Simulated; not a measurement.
## Calculated with an electronic-structure code: CaSi₆, settings compared

Run with:

```bash
dft run input.yaml --threads 1 --pin off --max-ram 2560MiB --backend cpu --events-out ev --progress --plain --runs-dir out
```

The input file (plane waves):

```yaml
crystal:
  lattice:
    - [5.01065308, 0.02072457, 0.03425227]
    - [0.02072457, 4.94292041, 0.04999321]
    - [0.03425227, 0.04999321, 4.9722397]
  atoms:
    - { symbol: Ca, position: [0.511662, 0.499219, 0.484163] }
    - { symbol: Si, position: [0.039066, 0.000424, 0.301159] }
    - { symbol: Si, position: [0.978545, 0.998759, 0.712079] }
    - { symbol: Si, position: [0.332074, 0.987251, 0.991119] }
    - { symbol: Si, position: [0.729612, 0.983167, 0.039575] }
    - { symbol: Si, position: [0.985246, 0.278928, 0.993886] }
    - { symbol: Si, position: [0.018758, 0.72215, 0.03125] }
kpoints:
  mp_grid: { grid: [4, 4, 4], shift: [0.0, 0.0, 0.5] }
magnetization:
  spin_polarized: false
scf:
  occupations: { method: gaussian, width: 0.2629 }
hamiltonian:
  pseudopotentials: { kind: paw }
  xc: r2scan
basis:
  ecutwfc: 500
output:
  forces: true
  stress: true
  eigenvalues: true
```

Origin of the cell: a known structure type with other elements, at an estimated volume, so it need not be a known compound.

Output of this run (shortened):

```
SCF iter   1: F=—  HF=-5641.166840 eV  Δρ=5.69e-3  dr2=7.44e-2  dr2_τ=2.66e-1
SCF iter   2: F=—  HF=-5641.201391 eV  Δρ=3.51e-3  dr2=2.39e-2  dr2_τ=1.57e-4
SCF iter   3: F=—  HF=-5641.198786 eV  Δρ=7.12e-4  dr2=9.95e-4  dr2_τ=3.96e-5
SCF iter   4: F=—  HF=-5641.198958 eV  Δρ=3.05e-4  dr2=2.17e-4  dr2_τ=2.52e-6
SCF iter   5: F=—  HF=-5641.199023 eV  Δρ=8.19e-5  dr2=1.40e-5  dr2_τ=3.20e-7
SCF iter   6: F=—  HF=-5641.199032 eV  Δρ=2.52e-5  dr2=1.71e-6  dr2_τ=2.17e-8  defer=15
SCF iter   7: F=—  HF=-5641.199033 eV  Δρ=7.64e-6  dr2=1.72e-7  dr2_τ=2.39e-9  defer=15
SCF iter   8: F=-5641.199033 eV  HF=-5641.199033 eV  Δρ=2.17e-6  dr2=6.73e-9  dr2_τ=2.28e-10
SCF 1 converged in 8 iterations: F = -5641.199033 eV  dr2 = 6.73e-9
SCF converged after 8 iterations
Free energy (F): -5641.199033 eV
Harris-Foulkes:  -5641.199033 eV  (|F-HF|=2.09e-9)
Internal energy: -5641.050566 eV  (E = F + TS)
E sigma→0 (E₀):  -5641.124800 eV
Entropy (-TS):   -0.148467 eV (-21.210 meV/atom)
Fermi energy:    9.321358 eV
--- Per-component energies (eV) ---
  E_band       = -102.407276
  E_kinetic    = 578.296177
  E_local      = -1047.006411  (includes V_loc(G=0)·N_el)
  E_nonlocal   = 233.967695
  E_hartree    = 354.814551
  E_xc         = -467.507060
  E_vxc        = -523.434713  (∫ρ·V_xc dr)
  E_paw        = -3984.854103  (= ΣΔE_a)
  E_vpaw       = -79.474946  (= ΣTr[D̂ρ^β])
  E_aug_tail   = 0.000023  (compensation charges beyond the density's cutoff)
  E_vtau       = 25.616080  (kinetic-family band-sum trace: ∫τ·v_τ [+ j·A + Jᵃ·Aᵃ] dr)
  E_ewald      = -1308.082174
  E_core_change = -0.679263  (= ΣΔE_core)
  E_smearing   = -0.148467  (= −TS)
  Σ components = -5641.199033   (vs F -5641.199033, Δ=0.00e0)
--- Forces (eV/Å), atoms counted from 1 ---
  atom   1  Ca    -0.043907    -0.023478    -0.039008
  atom   2  Si     2.845133     2.442859    10.440840
  atom   3  Si     0.567202    -1.388859    -8.451937
  atom   4  Si     2.835771     1.582863    -2.418442
  atom   5  Si   -11.400976    -0.267354     2.153790
  atom   6  Si     2.664144    12.092373     0.141564
  atom   7  Si     2.532642   -14.438407    -1.826804
  max |Σ_I F_I| component: 7.90e-6 eV/Å
--- Stress (GPa, compression-positive) ---
       59.113355       1.811441      -0.645916
        1.811441      51.925162       4.229282
       -0.645915       4.229282      58.127563
  P = ⅓ Tr σ = 56.3887 GPa (563.887 kbar)
```

The same input was run again with these changes:

1. `scf.occupations.width` 0.2629 → 0.3
2. `accuracy` default → low
3. `scf.occupations.width` 0.2629 → default; `scf.occupations.method` gaussian → tetrahedron_uncorrected
4. `basis.ecutrho_ratio` default → 2; `scf.max_iter` default → 50

```tsv
run	end	SCF iterations	P (GPa)	max force component (eV/Å)	moment (μB)	ΔE(σ→0) (meV/atom)
base	converged	8	56.39	14.438	–	0
1	converged	8	56.40	14.438	–	-0.29
2	converged	8	56.39	14.438	–	0.00
3	converged	8	56.58	14.428	–	23.94
4	converged	8	56.39	14.438	–	-0.05
```

Energies are compared only where functional, datasets, charge and starting cell are the same.

Caveats of the base run: the given cell is far from equilibrium, with atoms too close or a volume far off; the k mesh is coarse if the cell is a metal; wide smearing.

Run 4: the cutoff lies below the datasets' advice.

Time of the base run: 18 s on 1 thread of Intel(R) Xeon(R) Platinum 8488C (Sapphire Rapids) (shared host), peak memory 0.72 GiB, from the program's own first density.
